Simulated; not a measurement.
This trial cell of Ti₂C₅ was written down by chemical analogy (P-3m1, No. 164). Its size is a guess.

Space group P-3m1 (No. 164). a = 2.914 Å, b = 2.914 Å, c = 10.793 Å, α = 90.00°, β = 90.00°, γ = 120.00°
| atom | site | symmetry | x | y | z |
| --- | --- | --- | --- | --- | --- |
| Ti | 2d | 3m. | 0.3333 | 0.6667 | 0.1300 |
| C | 2c | 3m. | 0.0000 | 0.0000 | 0.3400 |
| C | 2d | 3m. | 0.6667 | 0.3333 | 0.3400 |
| C | 1a | -3m. | 0.0000 | 0.0000 | 0.0000 |

All numbers below come from an electronic-structure code, DFT PBE, scalar-relativistic, plane waves, PAW. Cutoff 420 eV, Gaussian smearing, Γ-centred meshes. Cell and atoms relax first on a coarse mesh, the cell is then made exact in the group found at 0.06 to 0.08 Å, and last on a converged mesh; the steps can't lower the symmetry of their start. No spin polarisation.

A guess keeps its type if space group and coordination stay and the shape of the cell changes little (axis ratios within about 15 %, angles within 6°); the volume may change.

Task: Does it keep its structure type, or change into something else?

Result: It keeps its type. The symmetry stays P-3m1 (No. 164). The volume per atom shrinks by 15.6 %, from 11.3 to 9.6 Å³. The shortest distance goes from 1.68 Å (C–C) to 1.56 Å (C–C). The ratio c/a of the conventional cell changes by a factor of 1.06. Counting neighbours within 15 % of an atom's shortest distance, the start has C 3/6, Ti 3 and the end C 3/6, Ti 3.

Energies over the elements count from the elements' standard structures at the same level, with no fitted energy shifts.

Task: At what energy does it end?

Result: +0.17 eV/atom. It can't be a ground state, since the elements alone are lower.

The last run used a 12×12×4 mesh (in the run's order of axes) for its 7-atom cell and Gaussian smearing of 0.10 eV. The reference form of C is held partly by dispersion forces, which this level lacks. A later test with randomly moved atoms came back to the same energy, though modes that don't fit the test's cell weren't probed.

In counts of neighbours, a slash parts the counts of unlike sites.

Wall-clock times with 7 atoms in the input, where recorded: PBE single point, 12 s; PBE cell relaxation (2 runs), 29 to 85 s each. They ran on one thread of Intel Xeon Platinum 8259CL (Skylake/Cascade Lake). Launch command: `dft run input.yaml --threads 1 --pin off --max-ram 2560MiB --backend cpu --events-out ev --progress --plain --runs-dir out`. The times give a sense of scale, and aren't a controlled comparison. The hosts were shared, and the program was a development build.
